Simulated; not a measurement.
input.yaml

```yaml
crystal:
  lattice:
    - [0.0, 1.6950098232, 1.6950098232]
    - [1.6950098232, 0.0, 1.6950098232]
    - [1.6950098232, 1.6950098232, 0.0]
  atoms:
    - { symbol: Co, position: [0.0, 0.0, 0.0] }
hamiltonian:
  xc: rpbe
  pseudopotentials:
    kind: paw
    paw:
      Co: "pseudopotentials/Co.paw"
basis:
  ecutwfc: 420
  fft_grid_basis: typed
kpoints:
  mp_grid: { grid: [17, 17, 17], shift: [0, 0, 0] }
magnetization:
  spin_polarized: false
scf:
  occupations: { method: fermi_dirac, width: 0.1 }
  lower_state_search: "off"
output:
  stress: true
  write_density: true
  write_potential: true
  elf: true
  volumetric_format: npy
```

and its output:

```
Engine: dft, x86_64-unknown-linux-gnu
Pseudopotentials: kind: paw
Pseudopotential: Co, paw, valence charge 17, recommended cutoff 420 eV (normal) 
Functional definition: RPBE
  parameter kappa = 0.804
  parameter beta = 0.06672455060314922
  exchange = rpbe_x(kappa = kappa, mu = beta*pi^2/3)
  correlation = pbe_c(beta = beta)
Crystal: 1 atoms, lattice volume = 9.740 Å³
Basis set: ecut = 420 eV, 181 PW (Γ)
Bands: 13, of which v1, the nominal top of the filled ones, is band 9 counted from 1 (8 counted from 0)
Symmetry: 48 space group operations
Space group: Fm-3m (ITA 225), of the structure as read, at distance tolerance 2.1e-5 Å
k-points: 165 of 4913
Non-local potential: Co, projectors of the file, l = 0: 3, l = 1: 2, l = 2: 3, l = 3: 1
PAW form: soft (Blöchl's): semilocal exchange-correlation on the pseudo side does not see the compensation charge
PAW frozen core: Co, regenerated for the run's functional, and the local potential with it (the file was generated under x = pbe(κ = 0.804, μ = 0.2195149727645171), c = pbe(β = 0.06672455060314922))
PAW one-centre angular grid: Co, 590 points (default); XC on 64 Gauss nodes
Initial density: superposition of atomic densities (neutral atoms: chi_scale 0, normalization atom), corrected by the library's trained network
Initial wavefunctions: pseudopotential atomic-orbital guess
Functional: x = rpbe, c = pbe(β = 0.06672455060314922)
SCF iter   1: F=—  HF=-5130.782914 eV  |F-HF|=—  |Δ(HF+E_count)|=         —  Δρ=5.54e-3  dr2=8.66e-4  ethr=1.77e-3  ⟨swp⟩=5.1  Hψ=10724  notcnv=0
SCF iter   2: F=—  HF=-5130.782521 eV  |F-HF|=—  |Δ(HF+E_count)|=   3.92e-4  Δρ=1.89e-3  dr2=5.97e-5  ethr=5.09e-6  ⟨swp⟩=2.5  Hψ=4804  notcnv=0
SCF iter   3: F=—  HF=-5130.782396 eV  |F-HF|=—  |Δ(HF+E_count)|=   1.26e-4  Δρ=5.41e-4  dr2=6.59e-6  ethr=3.51e-7  ⟨swp⟩=2.5  Hψ=2697  notcnv=0
iter 4 did not close the SCF: its close was put off for the readings that it lacked (scf_convergence_deferred on its scf_iter line)
SCF iter   4: F=-5130.782389 eV  HF=-5130.782389 eV  |F-HF|=2.65e-8  |Δ(HF+E_count)|=   6.87e-6  Δρ=4.28e-5  dr2=5.84e-8  ethr=3.88e-8  ⟨swp⟩=2.5  Hψ=3306  notcnv=0
iter 5 did not close the SCF: its close was put off for the readings that it lacked (scf_convergence_deferred on its scf_iter line)
SCF iter   5: F=-5130.782389 eV  HF=-5130.782389 eV  |F-HF|=9.64e-11  |Δ(HF+E_count)|=   3.33e-8  Δρ=2.18e-6  dr2=1.13e-10  ethr=3.43e-10  ⟨swp⟩=2.3  Hψ=3288  notcnv=0
SCF iter   6: F=-5130.782389 eV  HF=-5130.782389 eV  |F-HF|=3.64e-12  |Δ(HF+E_count)|=  1.27e-10  Δρ=2.01e-7  dr2=1.03e-12  ethr=1.00e-12  ⟨swp⟩=4.3  Hψ=10619  notcnv=0
SCF 1 converged in 6 iterations: F = -5130.782389 eV  dr2 = 1.03e-12
SCF converged after 6 iterations
Free energy (F): -5130.782389 eV
Harris-Foulkes:  -5130.782389 eV  (|F-HF|=3.64e-12)
Internal energy: -5130.713415 eV  (E = F + TS)
E sigma→0 (E₀):  -5130.747902 eV
Entropy (-TS):   -0.068974 eV (-68.974 meV/atom)
Fermi energy:    21.321220 eV
--- Per-component energies (eV) ---
  E_band       = -202.818583
  E_kinetic    = 457.599290
  E_local      = -2674.328735  (includes V_loc(G=0)·N_el)
  E_nonlocal   = 451.699523
  E_hartree    = 1128.371794
  E_xc         = -160.566146
  E_vxc        = -207.032635  (∫ρ·V_xc dr)
  E_paw        = -1519.315844  (= ΣΔE_a)
  E_vpaw       = -487.499787  (= ΣTr[D̂ρ^β])
  E_aug_tail   = 0.000113  (compensation charges beyond the density's cutoff)
  E_ewald      = -2814.127092
  E_core_change = -0.046320  (= ΣΔE_core)
  E_smearing   = -0.068974  (= −TS)
  E_closure    = -0.000000  (closes the sum)
  Σ components = -5130.782389   (vs F -5130.782389, Δ=0.00e0)
--- Stress (GPa, compression-positive) ---
       23.644785      -0.000000       0.000000
       -0.000000      23.644785      -0.000000
       -0.000000       0.000000      23.644785
  P = ⅓ Tr σ = 23.6448 GPa (236.448 kbar)
--- Band table (eV; the first three rows and the last of 165) ---
  k-point 0: bands = ["-74.0650", "-36.9842", "-36.9842", "-36.9842", "11.6970", "19.2204", "19.2204", "19.2204", "20.6999", "20.6999", "44.9407", "50.3080", "50.3080"]
  k-point 1: bands = ["-74.0619", "-37.0009", "-36.9864", "-36.9864", "11.8475", "19.1680", "19.2616", "19.2616", "20.6804", "20.6804", "44.7522", "48.6183", "50.1200"]
  k-point 2: bands = ["-74.0533", "-37.0485", "-36.9929", "-36.9929", "12.2893", "19.0275", "19.3662", "19.3662", "20.6414", "20.6414", "43.5711", "46.7693", "49.7139"]
  k-point 164: bands = ["-73.9472", "-37.3157", "-37.2856", "-37.1607", "17.1680", "18.1071", "18.4301", "20.5815", "21.9279", "29.4191", "30.9254", "33.0701", "34.8284"]
```

Command:

```sh
dft run input.yaml --threads 2 --pin off --max-ram 5120MiB --backend cpu --events-out ev --progress --plain --runs-dir out
```

On 2 threads of Intel(R) Xeon(R) Platinum 8488C (Sapphire Rapids) (shared host) this took about 1.3 s of wall time and 1.9 s of CPU time.
